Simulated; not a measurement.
Input

```yaml
crystal:
  lattice:
    - [4.4536224754, 0.0, 0.0]
    - [-2.2268112377, 3.8569502026, 0.0]
    - [0.0, 0.0, 2.7127684731]
  atoms:
    - { symbol: Zn, position: [1.0, 1.0, 0.0] }
    - { symbol: Zn, position: [0.3333333333, 0.6666666667, 0.5] }
    - { symbol: Zn, position: [0.6666666667, 0.3333333333, 0.5] }
hamiltonian:
  xc: lda
  pseudopotentials:
    kind: paw
    paw:
      Zn: "pseudopotentials/Zn.paw"
basis:
  ecutwfc: 420
  fft_grid_basis: typed
kpoints:
  mp_grid: { grid: [10, 10, 14], shift: [0, 0, 0] }
magnetization:
  spin_polarized: false
scf:
  occupations: { method: fermi_dirac, width: 0.1 }
  lower_state_search: "off"
output:
  stress: true
```

Output

```
Warning: the record states the generating functional pbe (its physics header spells it `PBE`), which answers neither for hamiltonian.xc's functional nor for the lda family's — results may be inconsistent (PPs are generated against a specific XC)
Engine: dft, aarch64-unknown-linux-gnu
Pseudopotentials: kind: paw
Pseudopotential: Zn, paw, valence charge 12, recommended cutoff 420 eV (normal) 
Functional definition: SPW92
  exchange = slater_x
  correlation = pw_c
Crystal: 3 atoms, lattice volume = 46.598 Å³
Basis set: ecut = 420 eV, 939 PW (Γ)
Bands: 22, of which v1, the nominal top of the filled ones, is band 18 counted from 1 (17 counted from 0)
Symmetry: 24 space group operations
Space group: P6/mmm (ITA 191), of the structure as read, at distance tolerance 3.6e-5 Å
k-points: 112 of 1400
Non-local potential: Zn, projectors of the file, l = 0: 2, l = 1: 2, l = 2: 3, l = 3: 1
PAW form: soft (Blöchl's): semilocal exchange-correlation on the pseudo side does not see the compensation charge
PAW frozen core: Zn, regenerated for the run's functional, and the local potential with it (the file was generated under x = pbe(κ = 0.804, μ = 0.2195149727645171), c = pbe(β = 0.06672455060314922))
PAW one-centre angular grid: Zn, 590 points (default); XC on 64 Gauss nodes
Initial density: superposition of atomic densities (neutral atoms: chi_scale 0, normalization atom), corrected by the library's trained network
Initial wavefunctions: pseudopotential atomic-orbital guess
Functional: x = slater, c = lda
SCF iter   1: F=—  HF=-9738.301426 eV  |F-HF|=—  |Δ(HF+E_count)|=         —  Δρ=4.82e-3  dr2=4.04e-3  ethr=1.77e-3  ⟨swp⟩=5.6  Hψ=10814  notcnv=0
SCF iter   2: F=—  HF=-9738.301530 eV  |F-HF|=—  |Δ(HF+E_count)|=   1.04e-4  Δρ=1.99e-3  dr2=1.29e-3  ethr=1.12e-5  ⟨swp⟩=2.0  Hψ=5110  notcnv=0
SCF iter   3: F=—  HF=-9738.301400 eV  |F-HF|=—  |Δ(HF+E_count)|=   1.30e-4  Δρ=1.63e-3  dr2=4.47e-4  ethr=3.59e-6  ⟨swp⟩=2.0  Hψ=4188  notcnv=0
SCF iter   4: F=—  HF=-9738.301321 eV  |F-HF|=—  |Δ(HF+E_count)|=   7.93e-5  Δρ=1.52e-4  dr2=9.87e-6  ethr=1.24e-6  ⟨swp⟩=2.0  Hψ=4106  notcnv=0
SCF iter   5: F=—  HF=-9738.301318 eV  |F-HF|=—  |Δ(HF+E_count)|=   2.74e-6  Δρ=1.41e-4  dr2=6.61e-6  ethr=2.74e-8  ⟨swp⟩=2.0  Hψ=4479  notcnv=0
SCF iter   6: F=—  HF=-9738.301316 eV  |F-HF|=—  |Δ(HF+E_count)|=   2.16e-6  Δρ=5.32e-5  dr2=9.69e-7  ethr=1.84e-8  ⟨swp⟩=2.4  Hψ=4359  notcnv=0
SCF iter   7: F=-9738.301316 eV  HF=-9738.301316 eV  |F-HF|=3.94e-8  |Δ(HF+E_count)|=   2.36e-7  Δρ=1.37e-5  dr2=4.06e-8  ethr=2.78e-10  ⟨swp⟩=3.6  Hψ=11497  notcnv=0
SCF 1 converged in 7 iterations: F = -9738.301316 eV  dr2 = 4.06e-8
SCF converged after 7 iterations
Free energy (F): -9738.301316 eV
Harris-Foulkes:  -9738.301316 eV  (|F-HF|=3.94e-8)
Internal energy: -9738.271167 eV  (E = F + TS)
E sigma→0 (E₀):  -9738.286241 eV
Entropy (-TS):   -0.030149 eV (-10.050 meV/atom)
Fermi energy:    10.392271 eV
--- Per-component energies (eV) ---
  E_band       = 121.717951
  E_kinetic    = 393.935295
  E_local      = -4659.696649  (includes V_loc(G=0)·N_el)
  E_nonlocal   = 1841.291475
  E_hartree    = 1944.303891
  E_xc         = -407.287858
  E_vxc        = -161.310454  (∫ρ·V_xc dr)
  E_paw        = -5260.880213  (= ΣΔE_a)
  E_vpaw       = -1181.102958  (= ΣTr[D̂ρ^β])
  E_aug_tail   = -0.001147  (compensation charges beyond the density's cutoff)
  E_ewald      = -3594.607385
  E_core_change = 4.671424  (= ΣΔE_core)
  E_smearing   = -0.030149  (= −TS)
  E_closure    = -0.000000  (closes the sum)
  Σ components = -9738.301316   (vs F -9738.301316, Δ=0.00e0)
--- Stress (GPa, compression-positive) ---
       -8.241907      -0.000000       0.000000
       -0.000000      -8.241907       0.000000
        0.000000       0.000000      -7.131175
  P = ⅓ Tr σ = -7.8717 GPa (-78.717 kbar)
```

Time and hardware: the run behind this (3 atoms in its input) took 2.9 s of wall time on 2 threads (processor not recorded). The program was a development build.
